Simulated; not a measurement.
Relaxed sheet of Ta₂NF₂ (a trial structure of the M2XT2 hcp type), cell area A = 7.473 Å²:

```
CELL_PARAMETERS angstrom
2.93753 0.00000 0.00000
-1.46876 2.54397 0.00000
0.00000 0.00000 35.26631
ATOMIC_POSITIONS crystal
Ta 0.33333 0.66667 0.52055
Ta 0.66667 0.33333 0.44354
N 0.00000 0.00000 0.48205
F 0.00000 0.00000 0.56318
F 0.00000 0.00000 0.40091
```

Computed with DFT PBE+D3(BJ), scalar-relativistic, plane waves, PAW. Settings: cutoff 420 eV, Γ-centred mesh 15×15×1 on the computed 5-atom cell, Gaussian smearing of 0.10 eV; no spin polarisation. No periodic images along c.

Under biaxial strain, atoms relaxed, stress positive in compression; ΔE is the free energy at this smearing, of which the stress is the derivative:

```
strain (%)  σxx (N/m)  σyy (N/m)  ΔE (meV/cell) thickness (Å)
        -2      6.972      6.972          62.23          5.826
        +2     -6.006     -6.006          58.66          5.627
```

(1) Which in-plane elastic constants follow from the stresses?

(2) Do the energies agree?

(3) The unstrained thickness between the outer atoms is 5.723 Å. How does it respond?

Spin polarisation was left out, and a magnetic state may lie lower.

Answers

(1) With εxx = εyy = ε the tension along x is (C11 + C12)ε. The central difference gives C11 + C12 = (6.972 − (-6.006))/0.04 = 324.5 N/m and C22 + C12 = 324.5 N/m. The layer modulus for a change of area, (C11 + C22 + 2C12)/4, is 162.2 N/m.

(2) The second difference [ΔE(−ε) + ΔE(+ε)]/(A·ε²) = (62.23 + 58.66) meV/(7.473 Å² × 0.0004) × 16.02 N/m per eV/Å² = 647.9 N/m should equal C11 + C22 + 2C12 = 648.9 N/m; they differ by 0.2 %, so the two routes agree. The stress in compression and in tension differ in size because of the third-order constants.

(3) d ln t/dε = (5.627 − 5.826)/(5.723 × 0.04) = -0.87: the sheet thins as it is stretched, as its bonds turn towards the plane.

Wall-clock times with 5 atoms in the input, where recorded: PBE+D3(BJ) relaxation (5 runs), 17 to 27 s each; PBE+D3(BJ) cell relaxation, 49 s. They ran on one thread (processor not recorded). This isn't a like-for-like benchmark. The program was a development build.
